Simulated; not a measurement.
Method: DFT PBE, scalar-relativistic, plane waves, PAW. All cells share a 420 eV cutoff and Γ-centred k meshes spaced at most about 0.3 Å⁻¹ (about 0.25 or finer for metals, 2π included). No spin polarisation in the final relaxations.

Temperature and zero-point effects are left out. All come from trial cells, and lower structures may exist.

Problem. Order these relaxed structures of Mg3S2O by energy, lowest first, with the energy over the lowest of them.
A.

```xyz
12
Lattice="14.0594 0.0000 0.0000 0.0000 2.6205 2.6232 0.0000 -2.6205 2.6232" Properties=species:S:1:pos:R:3 pbc="T T T"
Mg    5.5685    1.2783    3.0881
Mg   12.5982   -1.2783    3.0881
Mg    8.4908   -1.2783    3.0881
Mg    1.4612    1.2783    3.0881
Mg   10.5445    1.8562    2.5750
Mg    3.5148   -1.8562    2.5750
S     8.2588    1.2827    3.1554
S     1.2291   -1.2827    3.1554
S     5.8006   -1.2827    3.1554
S    12.8303    1.2827    3.1554
O    10.5445   -1.4864    3.3000
O     3.5148    1.4864    3.3000
```

B.

```xyz
6
Lattice="3.3667 0.0000 0.0000 0.0000 3.3667 0.0000 0.0000 0.0000 10.0845" Properties=species:S:1:pos:R:3 pbc="T T T"
Mg    1.6834    0.0000    6.1655
Mg    0.0000    1.6834    3.9190
Mg    1.6834    1.6834    0.0000
S     1.6834    0.0000    3.5263
S     0.0000    1.6834    6.5582
O     0.0000    0.0000    0.0000
```

C.

```xyz
6
Lattice="2.4804 -5.7143 0.0000 2.4804 5.7143 0.0000 0.0000 0.0000 3.4956" Properties=species:S:1:pos:R:3 pbc="T T T"
Mg    2.4804    0.0000    0.0000
Mg    2.4804   -4.2952    1.7478
Mg    2.4804    4.2952    1.7478
S     2.4804   -1.7477    1.7478
S     2.4804    1.7477    1.7478
O     0.0000    0.0000    0.0000
```

D.

```xyz
6
Lattice="3.1120 0.0000 0.0000 0.0000 3.1120 0.0000 0.0000 0.0000 9.3031" Properties=species:S:1:pos:R:3 pbc="T T T"
Mg    0.0000    0.0000    0.0000
Mg    0.0000    0.0000    6.0505
Mg    0.0000    0.0000    3.2526
S     1.5560    1.5560    7.6679
S     1.5560    1.5560    1.6352
O     1.5560    1.5560    4.6515
```

Solution. A (0 meV/atom), C (128 meV/atom), B (431 meV/atom), D (746 meV/atom). Forms: A S and O ordered on rock salt sites, Ama2; C Cmmm; B P-4m2; D S and O ordered on caesium chloride sites, P4/mmm. Counting O or S atoms around Mg (for each partner element, those within 1.25 times its shortest distance or 1.15 times the sum of covalent radii, where it is the nearest in units of that sum or under 1.3; a plus sign parts groups by distance over the sum of covalent radii; a slash parts the counts of unlike sites): A has Mg 4/6; C has Mg 5/4+2; B has Mg 4/5; D has Mg 4+4/8.

Weakly bound directions are ill-defined at this level, which has no dispersion term (P-4m2), and this can change margins and order among such cells. A magnetic state wasn't ruled out in cells without spin, among them P4/mmm. Cells relaxed within their symmetry can be saddle points. The Ama2 cell of Mg3S2O came from shaking the P-4m2 one. Some candidate types were left out of the draw beforehand, so a known form may be missing.

Run times: 4 of the runs behind this (PBE cell relaxation; inputs of 6 to 12 atoms) needed 62 s to 3.4 min of wall time each, on one thread of Intel Xeon at 2.5 GHz (Skylake/Cascade Lake). Launch command: `dft run input.yaml --threads 1 --pin off --max-ram 2560MiB --backend cpu --events-out ev --progress --plain --runs-dir out`. The hosts were shared with other jobs. The program was a development build.
